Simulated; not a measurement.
Choice of functional: Co

```xyz
2
Lattice="2.4954 0.0000 0.0000 -1.2477 2.1611 0.0000 0.0000 0.0000 4.0318" Properties=species:S:1:pos:R:3 pbc="T T T"
Co    0.0000    1.4407    1.0079
Co    1.2477    0.7204    3.0238
```

Atoms are numbered in the order listed.

The cell was built from the hcp type and relaxed in the same program, and has space group P6_3/mmc; it needn't be a known or the stable phase.

One fixed cell is solved with several functionals by LAPW (all electrons), scalar-relativistically. A positive pressure means that the functional wants a larger cell.

Numerical set-up: a Γ-centred 17×17×9 k mesh, Fermi–Dirac smearing of 0.05 eV, basis error target 0.25 meV/atom, spin-polarised from start moments Co1 2, Co2 2 μB.

```tsv
setting	P (GPa)	spin moment on Co1 (μB)	lowest spin-up level at Γ above −25 eV, from the valence-band top or, without a gap, the Fermi level (eV)
PBE	-0.12	1.68	-9.00
LDA	-18.43	1.63	-9.01
PBEsol	-10.17	1.67	-9.05
r²SCAN	-5.00	1.86	-9.44
```

Cost: 4 timed runs behind this (inputs of 2 atoms) took 1.7 to 2.6 min of wall time each, on one thread (processor not recorded). The program was a development build.
